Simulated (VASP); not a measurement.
The system is Mg2CdO3.

```
Mg Cd O
1.0
     5.01959    0.00000    0.00000
    -2.50979    4.34709    0.00000
     0.00000    0.00000    4.11814
Mg Cd O
2 1 3
Cartesian
  2.5098 1.4490 1.2066
  0.0000 2.8981 2.9115
  0.0000 0.0000 2.0591
  2.5098 0.0000 0.0000
  -1.2549 2.1735 0.0000
  1.2549 2.1735 0.0000
```

The cell was built by a generator and needn't be a form met in nature.

| Item | Value |
| --- | --- |
| Program | VASP 6.6.1 |
| Task | relaxation of cell and atoms |
| Functional | PBE |
| Potentials or basis | VASP PAW PBE potentials, release 64 (Mg, Cd, O) |
| Cutoff | 520 eV |
| k mesh | 3 × 3 × 4 |
| Occupations | gaussian, width 0.15 eV |
| Spin | no spin polarisation |

At the start: pressure 5.9 GPa; volume 14.98 Å³/atom.

**Question.** How do energy, volume and symmetry change on relaxing?

**Answer.** Over 18 steps the energy falls by 958.2 meV/atom and the volume is 11.84 Å³/atom (-21.0 %); space group P6/mmm (No. 191, to 0.05 Å).

The path:
```csv
step,energy change (eV),largest force (eV/Å),pressure (GPa),volume (Å³)
1,0.0000,0.3141,5.87,89.86
2,-1.0522,0.4932,-1.86,96.85
3,-1.9025,0.9997,-18.01,115.43
4,-2.0619,1.0344,-11.06,106.60
5,-2.6242,0.6771,-12.47,105.37
6,-3.3755,0.2888,-14.04,99.81
7,-3.3588,0.1353,-13.87,101.15
8,-3.9169,0.7966,-9.79,93.40
9,-4.2410,1.8777,-1.07,83.72
10,-4.2421,1.9786,0.01,82.94
11,-4.4168,1.9712,0.08,81.40
12,-4.9129,1.8384,0.92,76.88
13,-5.5243,0.9641,7.37,68.36
14,-5.7360,0.1572,-1.61,72.43
15,-5.7360,0.1542,-1.66,72.45
16,-5.7480,0.0430,-0.73,71.60
17,-5.7483,0.0172,-0.43,71.42
18,-5.7492,0.0083,0.23,71.03
```

Final structure:
```
Mg Cd O
1.0
     5.43495    0.00000    0.00000
    -2.71747    4.70680    0.00000
     0.00000    0.00000    2.77677
Mg Cd O
2 1 3
Direct
  0.66667 0.33333 0.49955
  0.33333 0.66667 0.50045
  0.00000 0.00000 0.50000
  0.50000 0.00000 0.00000
  0.00000 0.50000 0.00000
  0.50000 0.50000 0.00000
```

Caveat: the k mesh is coarse (spacing up to 0.48 Å⁻¹), so the values aren't converged; the volume moved by over 15 % at a fixed basis, so the end points are rough.

Timing: the PBE cell relaxation behind this (6 atoms in its input) needed 87 s of wall time on one MPI rank of Intel Xeon Platinum 8488C (Sapphire Rapids). Command: `mpirun -np 1 vasp_std > vasp.out`. The host was shared with other jobs.
